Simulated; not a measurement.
Computed with an electronic-structure code, DFT PBE, scalar-relativistic, plane waves, PAW. Cutoff 420 eV, Γ-centred meshes of about 0.25 Å⁻¹ or finer for metals and 0.3 Å⁻¹ for insulators (2π included), Gaussian smearing. No spin polarisation.

Temperature and zero-point effects are left out.

Compare these two cells of TeO5, each relaxed at this level.

A.

```
CELL_PARAMETERS angstrom
4.13642 0.00000 0.00000
0.00000 4.13642 0.00000
0.00000 0.00000 3.99620
ATOMIC_POSITIONS crystal
Te 0.00000 0.00000 0.00000
O 0.50000 0.50000 0.64834
O 0.50000 0.50000 0.35166
O 0.50000 0.00000 0.00000
O 0.00000 0.50000 0.00000
O 0.00000 0.00000 0.50000
```

B.

```
CELL_PARAMETERS angstrom
5.19786 0.00000 0.00000
-2.59893 4.50148 0.00000
0.00000 0.00000 10.20656
ATOMIC_POSITIONS crystal
Te 0.66667 0.33333 0.00000
Te 0.33333 0.66667 0.00000
O 0.66667 0.33333 0.44046
O 0.66667 0.33333 0.55954
O 0.33333 0.66667 0.55954
O 0.33333 0.66667 0.44046
O 0.62140 0.62140 0.10873
O 0.00000 0.62140 0.89127
O 0.37860 0.00000 0.10873
O 0.37860 0.37860 0.89127
O 0.00000 0.37860 0.10873
O 0.62140 0.00000 0.89127
```

Question: Which would you expect to be lower, and how large is the difference?

Answer: B is lower, by 299 meV/atom. A has space group P4/mmm (No. 123), 11.4 Å³/atom and no gap on its mesh; B has space group P-31m (No. 162), 19.9 Å³/atom and no gap. Counting O atoms around Te (those within 1.25 times the shortest such distance or 1.15 times the sum of covalent radii, 1.27 where that leaves under three), A and B both have Te 6. A holds O–O pairs (shortest 1.19 Å, as in O₂); B holds Te–Te nets (shortest 3.00 Å) and O–O pairs (shortest 1.22 Å, as in O₂). Both come from trial cells of a structure search.

Weakly bound directions are ill-defined at this level, which has no dispersion term (P-31m), and this can change margins and order among such cells. These runs have no spin–orbit coupling, which can matter for Te. The zero gap of P-31m may come from the functional, which often closes small gaps, or the cell may be a true semimetal. B has imaginary phonons (to 184i cm⁻¹), so it is a saddle point at this level. Other cells relaxed within their symmetry can be saddle points.

Wall-clock times, where recorded: PBE cell relaxation (2 runs, 6 to 12 atoms), 52 to 85 s each on one thread; PBE phonon run, 14 min on 3 threads. They ran on AMD EPYC 7R43 (Zen 3). Launch command of the longest: `dft run input.yaml --threads 3 --pin off --max-ram 7680MiB --backend cpu --events-out ev --progress --plain --runs-dir out`. The times give a sense of scale, and aren't a controlled comparison. The hosts were shared with other jobs. The program was a development build.
